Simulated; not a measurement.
**Notes on ZrSn$_{2}$**

```
CELL_PARAMETERS angstrom
4.16590 0.07342 -0.10854
1.93788 -8.02794 -0.10890
0.10771 -0.02744 -4.01957
ATOMIC_POSITIONS crystal
Sn 0.75623 0.50354 0.80555
Sn 0.26476 0.49061 0.30907
Zr 0.08512 0.80685 0.70887
Zr 0.90589 0.24196 0.27123
Sn 0.46187 0.14039 0.73216
Sn 0.59037 0.89925 0.29025
```

Single point with r2SCAN, no spin polarisation. Cutoff 500 eV, PAW datasets, 5×3×5 (shifted by 0.5, 0.5, 0.5 steps) k mesh, gaussian filling (width 0.1522 eV).

Question: What do density and ELF say about some of the short contacts?

Answer: Sn–Sn at 2.65 Å: least valence density 0.39 e/Å³ and ELF 0.41 there. Zr–Sn at 2.70 Å: least valence density 0.39 e/Å³ and ELF 0.41 there. Both are smooth PAW fields, read partly inside the augmentation spheres.

Question: Give the Bader charges.

Answer: Bader charges in e: Zr +1.22 to +1.28, Sn -0.81 to -0.46. In the mean Zr gives up most and Sn takes most.

Question: Is it stable against the elements?

Answer: -0.17 eV an atom against the elements' usual phases (free molecules for gases, crystals otherwise, with no correction for O₂ or N₂), so it is bound against them; other compounds may still compete. Relaxing would lower it.

Question: Metal or insulator?

Answer: It is a metal on this mesh, though the bands barely overlap, with about 1.1 states/eV a cell as the mean within 0.25 eV of the Fermi level, mostly Zr d (57 %) and Sn p (32 %).

Question: Where is the largest force?

Answer: The largest is on Sn6: 3.40 eV/Å, components (-1.03, 1.02, 3.07). It makes 146° with the line to a nearest neighbour, Sn5 at 2.65 Å, pointing away from it.

Question: What does the stress say?

Answer: The pressure is 8.9 GPa (compression positive), so with the atoms held at these fractions the cell would first expand; the forces are large, so a full relaxation may end otherwise. The principal stresses 4.4, 8.7, 13.8 GPa differ, so its shape would change too.

Origin: a known structure type with other elements, at an estimated volume, so it need not be a known compound. Caveats: the k mesh is coarse if the cell is a metal; atoms or cell far from equilibrium; wide smearing.

Cost: the run behind this (6 atoms in its input) took 2.5 min on one thread (processor not recorded). The program was a development build.
